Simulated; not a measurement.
All numbers below come from DFT PBE, scalar-relativistic, plane waves, PAW. Cutoff 420 eV, Γ-centred meshes of about 0.25 Å⁻¹ or finer for metals and 0.3 Å⁻¹ for insulators (2π included), Gaussian smearing. No spin polarisation.

These are static total energies at zero pressure.

Two forms of Zn₃SnO were relaxed alike.

A.

```cif
data_structure
_symmetry_space_group_name_H-M 'P4mm'
_symmetry_Int_Tables_number 99
_cell_length_a 3.7738
_cell_length_b 3.7738
_cell_length_c 6.3800
_cell_angle_alpha 90.000
_cell_angle_beta 90.000
_cell_angle_gamma 90.000
_cell_volume 90.86
loop_
_atom_site_label
_atom_site_type_symbol
_atom_site_symmetry_multiplicity
_atom_site_Wyckoff_symbol
_atom_site_fract_x
_atom_site_fract_y
_atom_site_fract_z
_atom_site_occupancy
Zn1 Zn 2 c 0.50000 0.00000 0.41717 1
Zn2 Zn 1 b 0.50000 0.50000 0.11796 1
Sn1 Sn 1 a 0.00000 0.00000 0.94139 1
O1 O 1 a 0.00000 0.00000 0.59431 1
```

B.

```cif
data_structure
_symmetry_space_group_name_H-M 'P4/mbm'
_symmetry_Int_Tables_number 127
_cell_length_a 5.5741
_cell_length_b 5.5741
_cell_length_c 5.5318
_cell_angle_alpha 90.000
_cell_angle_beta 90.000
_cell_angle_gamma 90.000
_cell_volume 171.87
loop_
_atom_site_label
_atom_site_type_symbol
_atom_site_symmetry_multiplicity
_atom_site_Wyckoff_symbol
_atom_site_fract_x
_atom_site_fract_y
_atom_site_fract_z
_atom_site_occupancy
Zn1 Zn 2 b 0.00000 0.00000 0.50000 1
Zn2 Zn 4 g 0.34074 0.84074 0.00000 1
Sn1 Sn 2 c 0.00000 0.50000 0.50000 1
O1 O 2 a 0.00000 0.00000 0.00000 1
```

Problem. Which would you expect to be lower, and how large is the difference?

Solution. A is lower, by 15 meV/atom. A has space group P4mm (No. 99), 18.2 Å³/atom and no gap on its mesh; B has space group P4/mbm (No. 127), 17.2 Å³/atom and no gap. Counting Sn or Zn atoms around O (for each partner element, those within 1.25 times its shortest distance or 1.15 times the sum of covalent radii, where it is the nearest in units of that sum or under 1.3), A has O 5 and B has O 4. The lower one is the more open, so pressure narrows the difference. In A, Zn on a site of symmetry 2mm has 2 O at 2.20 Å and 6 Zn at 2.67–2.68 Å; Sn is surrounded by 1 O at 2.21 Å and 4 Zn at 2.90 Å; around O lie 4 Zn at 2.20 Å and 1 Sn at 2.21 Å; 1 more site not described. In B, Zn on a site of symmetry 4/m is surrounded by 2 O at 2.77 Å and 4 Sn at 2.79 Å; around Sn lie 4 Zn at 2.79 Å and 4 Zn at 3.04 Å; O is surrounded by 4 Zn at 2.10 Å and 2 Zn at 2.77 Å; 1 more site not described. Both come from trial cells of a structure search, whose lowest cell (Pm, 17.5 Å³/atom) lies 112 meV/atom below the lower of the two.

The k mesh leaves some 4 meV/atom of noise in the energy of each metallic cell. Cells relaxed within their symmetry can be saddle points. Some types were kept out of the candidates beforehand, so the set may lack a known form.

Run times: 3 of the runs behind this (PBE cell relaxation; inputs of 5 to 10 atoms) took 3.8 to 6.9 min of wall time each, on one thread of Arm Neoverse V2. Launch command: `dft run input.yaml --threads 1 --pin off --max-ram 2560MiB --backend cpu --events-out ev --progress --plain --runs-dir out`. The hosts were shared, so the times are rough. The program was a development build.
